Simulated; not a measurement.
# BeI2: a single-point run

The task is a single-point run on BeI2. The structure is shown as the input types it. The cell is built on a prototype (CdI2 type) and needn't be the phase found in nature.

Method: density functional or hybrid calculation with the settings of its input, plane waves (as first typed).

4 further runs of the same task are left out: 1 for a known fault of the program, 2 that didn't finish, 1 set aside as unsound or not needed.

## 1. The system as given

Symmetry: P-3m1, No. 164, trigonal system. The conventional cell has a = 3.833 Å, b = 3.833 Å, c = 6.658 Å, α = 90.00°, β = 90.00°, γ = 120.00°. Around Be (site symmetry -3m) lie 6 I at 2.68 Å. I (site symmetry 3m) is surrounded by 3 Be at 2.68 Å.

Structure file:

```cif
data_structure
_symmetry_space_group_name_H-M 'P-3m1'
_symmetry_Int_Tables_number 164
_cell_length_a 3.8331
_cell_length_b 3.8331
_cell_length_c 6.6576
_cell_angle_alpha 90.000
_cell_angle_beta 90.000
_cell_angle_gamma 120.000
_cell_volume 84.71
loop_
_atom_site_label
_atom_site_type_symbol
_atom_site_symmetry_multiplicity
_atom_site_Wyckoff_symbol
_atom_site_fract_x
_atom_site_fract_y
_atom_site_fract_z
_atom_site_occupancy
Be1 Be 1 a 0.00000 0.00000 0.00000 1
I1 I 2 d 0.33333 0.66667 0.22758 1
```

## 2. Running it

input.yaml

```yaml
crystal:
  lattice:
    - [3.8330708247, 0.0, 0.0]
    - [-1.9165354124, 3.3195367087, 0.0]
    - [0.0, 0.0, 6.6576119109]
  atoms:
    - { symbol: Be, position: [0.0, 0.0, 0.0] }
    - { symbol: I, position: [0.3333333333, 0.6666666667, 0.2275818551] }
    - { symbol: I, position: [0.6666666667, 0.3333333333, 0.7724181449] }
kpoints:
  mp_grid: { grid: [6, 6, 4] }
hamiltonian:
  xc: pbe
scf:
  occupations: { method: fixed }
  n_extra_bands: 4
  max_iter: 89
output:
  forces: true
  stress: true
  eigenvalues: true
basis:
  ecutrho_ratio: 2
```

Launch:

```console
dft run input.yaml --threads 4 --pin off --max-ram 3686MiB --backend cpu --events-out ev --progress --plain --runs-dir out
```

**Question.** How will this run end, and is anything wrong with its input?

The run converged and reported no error, with warnings (cutoff below recommended). Its log warns: «basis.ecutrho_ratio = 2 (ecutrho = 840 eV) is below the records' recommended 1680 eV»

The suspect setting: basis.ecutrho_ratio is 2. The density cutoff must be at least four times the energy cutoff of the waves.

To check: delete basis.ecutrho_ratio (the default then holds).

Timing: of two timed runs behind this (inputs of 3 atoms), the shorter needed 2.3 s of wall time and the longer 2.9 s, on 4 threads (processor not recorded). Among them: PBE single point, 2.9 s. The program was a development build.
